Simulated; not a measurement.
Level of theory: DFT PBE, scalar-relativistic, plane waves, PAW. All cells share a 420 eV cutoff and Γ-centred k meshes spaced about 0.3 Å⁻¹ or finer (0.25 for metals, 2π included). No spin polarisation.

These are static total energies at zero pressure.

Two relaxed structures of Na2GaCl3:

A.

Space group I4/mmm (No. 139). a = 4.869 Å, b = 4.869 Å, c = 16.205 Å, α = 90.00°, β = 90.00°, γ = 90.00°
```tsv
atom	site	symmetry	x	y	z
Na	4d	-4m2	0.0000	0.5000	0.2500
Ga	2b	4/mmm	0.5000	0.5000	0.0000
Cl	4e	4mm	0.5000	0.5000	0.1852
Cl	2a	4/mmm	0.0000	0.0000	0.0000
```

B.

Space group P4/mmm (No. 123). a = 3.548 Å, b = 3.548 Å, c = 10.779 Å, α = 90.00°, β = 90.00°, γ = 90.00°
| atom | site | symmetry | x | y | z |
| --- | --- | --- | --- | --- | --- |
| Na | 2g | 4mm | 0.0000 | 0.0000 | 0.3367 |
| Ga | 1a | 4/mmm | 0.0000 | 0.0000 | 0.0000 |
| Cl | 2h | 4mm | 0.5000 | 0.5000 | 0.1776 |
| Cl | 1d | 4/mmm | 0.5000 | 0.5000 | 0.5000 |

Task: Which form is favoured at zero pressure, and by what margin per atom?

Result: B is lower, by 43 meV/atom. A has space group I4/mmm (No. 139), 32.0 Å³/atom and a gap of 3.04 eV on its mesh; B has Na and Ga ordered on caesium chloride sites, space group P4/mmm (No. 123), 22.6 Å³/atom and a gap of 2.97 eV. Counting Cl atoms around Ga and Na (those within 1.25 times the shortest such distance or 1.15 times the sum of covalent radii; a plus sign parts nearer from farther groups; the shortest distance is added where it is long for a bond), A has Na 4, Ga 2+4 from 3.0 Å and B has Na 8, Ga 8 from 3.2 Å. The denser one is the lower, and pressure would at first widen the difference. Both come from trial cells of a structure search, whose lowest cell (Immm, 25.0 Å³/atom) lies 118 meV/atom below the lower of the two.

Kohn–Sham gaps at this level usually fall short of measured ones. With atoms moved at random, B (by 96 meV/atom) fell into a lower structure. A had no clear such test and can be a saddle point. Some types were kept out of the candidates beforehand, so the set may lack a known form.

Timing: 3 of the runs behind this (PBE cell relaxation; inputs of 6 atoms) needed 28 to 96 s of wall time each, on one thread of Arm Neoverse V1. Launch command: `dft run input.yaml --threads 1 --pin off --max-ram 2560MiB --backend cpu --events-out ev --progress --plain --runs-dir out`. The hosts were shared with other jobs. The program was a development build.
